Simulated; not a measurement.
# Phonon spectrum of SnS

Theory: DFT PBE+D3(BJ), scalar-relativistic, plane waves, PAW. Settings: 420 eV plane-wave cutoff, Γ-centred 12×12×8 mesh, Fermi-Dirac smearing of 0.15 eV. No spin polarisation. Phonons by linear response, acoustic sum rule imposed.

The cell, relaxed at this level:
```xyz
4
Lattice="4.5407 0.0000 0.0000 -2.2704 3.9324 0.0000 0.0000 0.0000 5.9457" Properties=species:S:1:pos:R:3 pbc="T T T"
Sn    0.0000    0.0000    4.4593
Sn    0.0000    0.0000    1.4864
S     2.2704    1.3108    4.4593
S     0.0000    2.6216    1.4864
```

It was reached by relaxing an invented guess, and it needn't be the stable form of this composition. In a metal, frequencies and elastic constants depend on the k mesh and the smearing, soft modes and shear constants most. Spin–orbit coupling is left out, which matters for heavy elements. The q mesh is coarse, so values between its points are rough.

Force constants from linear response on a 2×2×1 q mesh.

Path: Γ–M–K–Γ–A–L–H–A | L–M | H–K. Only the points of the 2×2×1 mesh were computed; the rest is interpolation, which is rough on so few points. At q = (0.000, 0.000, 0.000) a computed mode is imaginary, 65i cm⁻¹, so the cell is unstable at this level. Distance along the path (Å⁻¹), then the branches (cm⁻¹, negative for imaginary):
```
0.000  -65 0 0 0 48 48 120 166 246 246 249 249
0.200  -60 11 13 46 48 66 118 166 238 239 243 244
0.400  -47 28 28 46 84 101 111 165 214 219 228 234
0.599  -32 41 45 48 100 113 131 164 183 199 210 222
0.799  -27 46 46 60 92 130 142 164 165 193 199 214
0.914  -27 51 55 61 91 128 141 164 165 192 198 212
1.030  -26 65 65 74 89 123 137 164 165 192 194 206
1.145  -25 71 80 84 92 116 130 164 166 191 192 199
1.260  -24 78 78 93 93 120 120 164 166 191 191 194
1.491  -28 59 67 80 93 115 126 164 175 190 205 206
1.721  -42 34 46 48 99 101 108 164 206 210 225 227
1.952  -59 15 18 41 59 69 117 165 235 236 242 242
2.183  -65 0 0 0 48 48 120 166 246 246 249 249
2.315  -59 12 12 32 48 48 118 163 246 246 249 249
2.447  -37 22 22 46 46 62 109 153 246 246 248 248
2.579  32 32 42 43 43 91 94 137 246 246 248 248
2.711  38 38 38 38 73 73 116 116 247 247 247 247
2.911  38 38 59 59 74 74 116 116 240 240 240 240
3.111  40 40 75 75 94 94 115 115 223 223 224 224
3.310  45 45 77 77 115 115 124 124 202 202 204 204
3.510  48 48 77 77 114 114 138 138 190 190 195 195
3.625  55 55 77 77 114 114 136 136 189 189 195 195
3.741  71 71 78 78 114 114 131 131 186 186 194 194
3.856  78 78 88 88 114 114 122 122 182 182 192 192
3.971  78 78 98 98 114 114 116 116 180 180 191 191
4.202  75 75 77 77 114 114 120 120 191 191 198 198
4.432  50 50 76 76 100 100 115 115 217 217 217 217
4.663  39 39 64 64 74 74 116 116 238 238 238 238
4.894  38 38 38 38 73 73 116 116 247 247 247 247
4.960  48 48 74 80 102 126 137 140 185 195 195 196
5.092  47 48 68 72 87 134 142 144 176 194 197 204
5.224  40 46 47 63 90 132 143 156 169 193 198 210
5.356  -22 46 46 60 92 131 142 163 165 193 199 214
5.422  78 78 98 98 114 114 116 116 180 180 191 191
5.554  78 78 89 97 97 117 117 135 175 186 191 191
5.686  58 78 78 95 95 118 118 151 170 190 191 191
5.818  21 78 78 94 94 119 119 160 167 191 191 193
5.950  -24 78 78 93 93 120 120 164 166 191 191 194
```

The PBE+D3(BJ) phonon run behind this took 9.8 min on one thread of Arm Neoverse V1, with a peak memory of 1.4 GiB. Command: `dft run input.yaml --threads 1 --pin off --max-ram 2048MiB --backend cpu --events-out ev --progress --plain --runs-dir out`. The host was shared, and the program was a development build.
